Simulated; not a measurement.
Ca2TeS as one 4-atom ordering (R-3m) on the rocksalt lattice, relaxed with r2SCAN, was run under altered settings. All numbers are computed, without spin polarisation but where a row says otherwise.

```xyz
4
Lattice="2.1284 1.2288 7.0139 -2.1284 1.2288 7.0139 0.0000 -2.4577 7.0139" Properties=species:S:1:pos:R:3 pbc="T T T"
S     2.1284    1.2288    7.0139
Te    0.0000    0.0000   10.5209
Ca    0.0000    0.0000    5.4356
Ca    0.0000    0.0000   15.6061
```

The base run's other keys:
```yaml
kpoints:
  mp_grid: { grid: [4, 4, 4] }
hamiltonian:
  xc: hse06
scf:
  occupations: { method: fixed }
  n_extra_bands: 5
```

It takes 15 iterations with 2135 plane waves at 420 eV and 13 k points, and leaves a mean stress of +0.08 GPa. The gap over this mesh is 2.188 eV.

Outcomes, with energy and stress as changes against the base:
```csv
setting,outcome,ΔF (meV/atom),Δ mean stress (GPa),gap on the mesh (eV),iterations
"PBE hybrid, exx coeff 0.3, omega 0.5 1/Å",converged,–,+0.1,1.835,14
"PBE hybrid, exx coeff 0.2, unscreened",converged,–,0.0,2.562,15
```
A dash marks a value that wasn't obtained or can't be compared. Stress is positive in compression.

- PBE hybrid, exx coeff 0.3, omega 0.5 1/Å. That is 30 % exact exchange, screened with ω = 0.5 1/Å, against HSE06's 25 % screened at 0.208 1/Å. The mean stress moves by +0.1 GPa and the gap on the mesh by -0.352 eV (to 1.835). Totals of different functionals aren't comparable.
- PBE hybrid, exx coeff 0.2, unscreened. That is 20 % exact exchange, at all ranges, against HSE06's 25 % screened at 0.208 1/Å. The mean stress moves by 0.0 GPa and the gap on the mesh by +0.374 eV (to 2.562). Totals of different functionals aren't comparable.

No spin-orbit coupling is included; it can move band edges with weight on the heavy atoms by tenths of an eV.

The program warns that its thresholds are loose for a hybrid's stress.

Timing: 3 timed runs behind this (inputs of 4 atoms) needed 73 to 83 s of wall time each, on 4 threads (processor not recorded). Among them: HSE06 single point, 73 s. Launch command: `dft run input.yaml --threads 4 --pin off --max-ram 3686MiB --backend cpu --events-out ev --progress --plain --runs-dir out`. The program was a development build.
